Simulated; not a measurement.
Energy ranking of Sn3GeO8 structures

Computed with DFT PBE, scalar-relativistic, plane waves, PAW. Settings: cutoff 420 eV, Γ-centred meshes spaced at most about 0.3 Å⁻¹ (2π included), Gaussian smearing. No spin polarisation.

The zero of energy is the elements' standard structures at the same level (O₂ as a molecule); no fitted shifts are applied. The references include grey tin.

These are static total energies at zero pressure. Larger cells and other orderings weren't all tried, so the list isn't exhaustive. Kohn–Sham gaps at this level usually fall short of measured ones.

Invented guesses were relaxed alike, and ends that match in structure were merged. ΔE counts from the first row. Coordination counts O atoms around Ge and Sn (those within 1.25 times the shortest such distance or 1.15 times the sum of covalent radii, 1.27 where that leaves under three). The ends were matched against large subsets of the Crystallography Open Database and the Materials Project, so a missing match doesn't prove that a structure is unreported.

```csv
#,reached from,type and space group,atoms,Å³/atom,coordination,ΔE (meV/atom),gap on mesh (eV),in databases,checks
1,Sn and Ge ordered on rutile sites,Cmmm (No. 65),12,11.8,"Sn 6, Ge 6",0,0.63,no match,-
2,Sn and Ge ordered on rutile sites,Immm (No. 71),12,11.9,"Sn 6, Ge 6",4,0.67,no match,-
3,Sn/Ge ordered on a cell of SnO2,P2 (No. 3),12,11.6,"Sn 6, Ge 6",16,0.99,no match,"phonons real on a 2×1×1 q mesh, imaginary between its points (to 7i cm⁻¹, which can come from the interpolation)"
4,Sn and Ge ordered on pyrite sites,R-3 (No. 148),12,10.9,"Sn 6, Ge 6",109,0.60,no match,no imaginary mode at Γ (other wave vectors untested)
```

The lowest: Space group Cmmm (No. 65), orthorhombic, a = 6.692 Å, b = 6.721 Å, c = 6.319 Å. Around Sn on a site of symmetry mmm lie 6 O at 2.06–2.10 Å; Sn on a site of symmetry mm2 has 6 O at 2.07–2.10 Å; Ge has 6 O at 1.94–1.96 Å; O on a site of symmetry 2mm has 1 Ge at 1.96 Å and 2 Sn at 2.07 Å; O on a second site of symmetry 2mm is surrounded by 3 Sn at 2.06–2.07 Å; 1 more site not described. Its energy over the elements is −1.579 eV/atom. Whether it is stable depends on the other phases of the system, which aren't compared here. An observed structure of this formula, if there is one, may be missing.

```
CELL_PARAMETERS angstrom
3.34579 -3.36041 0.00000
3.34579 3.36041 0.00000
0.00000 0.00000 6.31895
ATOMIC_POSITIONS crystal
Sn 0.50000 0.50000 0.50000
Sn 0.00000 0.00000 0.75649
Sn 0.00000 0.00000 0.24351
Ge 0.50000 0.50000 0.00000
O 0.20720 0.20720 0.00000
O 0.19233 0.19233 0.50000
O 0.79280 0.79280 0.00000
O 0.80767 0.80767 0.50000
O 0.68720 0.31280 0.76598
O 0.68720 0.31280 0.23402
O 0.31280 0.68720 0.76598
O 0.31280 0.68720 0.23402
```

The second: Space group Immm (No. 71), orthorhombic, a = 6.312 Å, b = 6.710 Å, c = 6.727 Å. Sn on a site of symmetry mmm is surrounded by 6 O at 2.04–2.10 Å; Sn on a site of symmetry 2mm has 6 O at 2.05–2.11 Å; Ge is surrounded by 6 O at 1.93–2.00 Å; O on a site of symmetry m2m has 1 Ge at 2.00 Å and 2 Sn at 2.08 Å; 2 more sites not described. Counting O atoms around Ge and Sn, the first and the second both have Sn 6, Ge 6. Shaken at random and relaxed again, row 3 came back. Shaken at random and relaxed again, row 4 came back. Cells without such a test can be saddle points.

```
Sn Ge O
1.0
    -3.15602    3.35519    3.36373
     3.15602   -3.35519    3.36373
     3.15602    3.35519   -3.36373
Sn Ge O
3 1 8
Direct
  0.00000 0.50000 0.50000
  0.50000 0.25070 0.75070
  0.50000 0.74930 0.24930
  0.00000 0.00000 0.00000
  0.70140 0.00000 0.70140
  0.69661 0.50000 0.19662
  0.18676 0.95384 0.76708
  0.18676 0.41968 0.23292
  0.29860 0.00000 0.29860
  0.30339 0.50000 0.80339
  0.81324 0.58032 0.76708
  0.81324 0.04616 0.23292
```

Some candidate types were left out of the draw beforehand, so a known form may be missing.
